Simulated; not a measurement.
# LuBi (NiAs type): equation of state

The task here is to estimate one member of a computed series from the others.

Method: DFT PBE, scalar-relativistic, plane waves, PAW.

1 further run of the same task is left out (it didn't finish). Runs told in other sessions of the task aren't counted.

## The structure to begin with

The structure is hexagonal, space group P6_3/mmc (No. 194). Conventional cell: a = 4.412 Å, b = 4.412 Å, c = 7.358 Å, α = 90.00°, β = 90.00°, γ = 120.00°. Around Lu (site symmetry -3m) lie 6 Bi at 3.14 Å. Bi (site symmetry -6m2) has 6 Lu at 3.14 Å in its first shell of neighbours.

Coordinates:

```
Lu Bi
1.0
     4.41209    0.00000    0.00000
    -2.20604    3.82098    0.00000
     0.00000    0.00000    7.35849
Lu Bi
2 2
Cartesian
  0.0000 0.0000 0.0000
  0.0000 0.0000 3.6792
  0.0000 2.5473 1.8396
  2.2060 1.2737 5.5189
```

An earlier run at PBE left this cell at 31.013 Å³/atom and 0.01 GPa (8×8×6 mesh).

Volume factors to run: 0.980, 1.020, 0.960, 1.040, 1.070, 1.100, 0.945.

The first run:

File input.yaml:

```yaml
crystal:
  lattice:
    - [4.3824737319, 0.0, 0.0]
    - [-2.191236866, 3.7953335833, 0.0]
    - [0.0, 0.0, 7.3091049955]
  atoms:
    - { symbol: Lu, position: [0.0, 0.0, 0.0] }
    - { symbol: Lu, position: [0.0, 0.0, 0.5] }
    - { symbol: Bi, position: [0.3333333333, 0.6666666667, 0.25] }
    - { symbol: Bi, position: [0.6666666667, 0.3333333333, 0.75] }
basis:
  ecutwfc: 420
  ecutrho_ratio: 4
kpoints:
  mp_grid: { grid: [8, 8, 6] }
hamiltonian:
  xc: pbe
scf:
  occupations: { method: gaussian, width: 0.05 }
output:
  forces: true
  stress: true
  eigenvalues: true
relax:
  f_tol: 0.01
  max_steps: 40
  cell: { stress_tol: 0.1, fix: [volume] }
```

Command:

```sh
dft run input.yaml --threads 2 --pin off --max-ram 2662MiB --backend cpu --events-out ev --progress --plain --runs-dir out
```

Steps of the session up to this table: At 0.980 of the relaxed volume; At 1.020 of the relaxed volume; At 0.960 of the relaxed volume; Scaling the volume by 1.040; Volume × 1.070; Scaling the volume by 1.100; Scaling the volume by 0.945.

One table of the session follows, with a row left open; its other results are not shown here.

It belongs to the step «Energy and pressure against volume». 

| volume (Å³/atom) | energy (meV/atom) | pressure (GPa) |
| --- | --- | --- |
| 29.308 | 17.10 | 3.39 |
| 29.773 | 8.79 | 2.36 |
| 30.393 | 2.14 | 1.12 |
| 31.013 | 0.00 | 0.01 |
| 31.634 | ? | ? |
| 32.254 | 7.56 | -1.91 |
| 33.184 | 22.29 | -3.14 |
| 34.115 | 43.50 | -4.16 |

**Question.** Estimate the row for volume (Å³/atom) = 31.634.

Worked estimate for «energy (meV/atom)». A straight line through the neighbours (31.013, 0.00) and (32.254, 7.56) gives 0.00 + (7.56 − 0.00) × (31.634 − 31.013) / (32.254 − 31.013) = 3.78; a parabola fitted to 4 rows on both sides gives 1.99.

As computed: energy (meV/atom): 1.94; pressure (GPa): -1.02. In «energy (meV/atom)» the line misses by +1.84 and the parabola by +0.05.

Wall time of the runs with 4 atoms in the input, where recorded: PBE fixed-volume relaxation (7 runs), 18 to 34 s each; PBE single point, 56 s. They ran on 2 threads of Arm Neoverse V2. Each time covers all that its run computed. The hosts were shared, so the times are rough. The program was a development build.
